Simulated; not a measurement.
**Calculated 57Fe Mössbauer parameters for AlN with Fe replacing Al**

Cell: a supercell of AlN (wurtzite type, P6_3mc) built from a COD entry, with the ions relaxed around the defect (PBE).

```cif
data_Al15FeN16
_symmetry_space_group_name_H-M 'P3m1'
_symmetry_Int_Tables_number 156
_cell_length_a 6.2260
_cell_length_b 6.2260
_cell_length_c 9.9620
_cell_angle_alpha 90.000
_cell_angle_beta 90.000
_cell_angle_gamma 120.000
loop_
_atom_site_label
_atom_site_type_symbol
_atom_site_symmetry_multiplicity
_atom_site_Wyckoff_symbol
_atom_site_fract_x
_atom_site_fract_y
_atom_site_fract_z
Fe Fe 1 a 0.0000 0.0000 0.0004
Al2 Al 1 a 0.0000 0.0000 0.4984
Al3 Al 3 d 0.9991 0.4995 0.9998
Al4 Al 3 d 0.9996 0.4998 0.4996
Al9 Al 3 d 0.1676 0.8324 0.2505
Al10 Al 3 d 0.1668 0.8332 0.7482
Al15 Al 1 c 0.6667 0.3333 0.2496
Al16 Al 1 c 0.6667 0.3333 0.7494
N17 N 1 a 0.0000 0.0000 0.1975
N18 N 1 a 0.0000 0.0000 0.6895
N19 N 3 d 0.0001 0.5000 0.1906
N20 N 3 d 0.9992 0.4996 0.6899
N25 N 3 d 0.1672 0.8329 0.4411
N26 N 3 d 0.1710 0.8290 0.9384
N31 N 1 c 0.6667 0.3333 0.4401
N32 N 1 c 0.6667 0.3333 0.9405
```

One atom of each set is listed.

The numbers come from a DFT calculation (PBE+U (U = 4.0 eV on Fe d), plane waves and PAW, scalar-relativistic, collinear spin, 420 eV cutoff, Γ-centred 4×4×2 k-points, Fermi–Dirac smearing 0.01 eV). Start moments as typed (μB): 5 on each Fe, none on the rest. The program fits them to the shells of the files, so those used differ somewhat.

Isomer shifts (against α-Fe) follow from the electron density at the nucleus, δ = α(ρ − ρ₀), with α = -0.366 mm s⁻¹ a₀³ and ρ₀ = 14904.00 a₀⁻³ from a line fitted to 10 measured compounds at this level of theory (rms miss 0.11 mm/s). ΔE_Q = ½eQV_zz(1 + η²/3)^½ with Q = 0.160 b for the 14.4 keV state. B_c is the Fermi-contact field along the atom's own moment; orbital and dipolar fields are not included.

(1) Where do the absorption lines lie when the magnetic splitting is averaged out (above the ordering temperature, with the gradients of this state)?

(2) And the six lines of Fe from the contact field alone, leaving the quadrupole term aside?

Results:

(1) Fe (1 atom a cell): δ = -0.09, |ΔE_Q| = 0.20 mm/s, a doublet at -0.19 and 0.01 mm/s.

(2) With |B_c| = 22.9 T and nuclear moments 0.090604 and -0.15532 μN the lines lie at -3.79, -2.23, -0.68, 0.49, 2.05, 3.61 mm/s, in the ratio 3:2:1:1:2:3 for a powder.

The defect repeats with the cell of 32 atoms, so it feels its images: sites between two images don't show the values beside a lone defect, and zeros or small values of η there can come from the images' arrangement. With these PAW files V_zz is typically within 2 to 3 % of all-electron values, but misses above 10 % occur on Fe. The cell keeps the host's lattice, where the PBE+U pressure is 6 GPa. Semilocal functionals underestimate the core's spin polarisation, so contact fields of ionic iron come out too small in magnitude. On Fe B_c is a small difference of large parts, and can be wrong severalfold and even in sign.

Timing: a run of the calculation behind this (32 atoms in its input) needed 5.7 min of wall time on 4 threads of Arm Neoverse N1, with a peak memory of 2.6 GiB. Launch command: `dft run input.yaml --threads 4 --pin off --max-ram 8192MiB --backend cpu --events-out ev --progress --plain --runs-dir out`. The machine was shared with other jobs. The program was a development build.
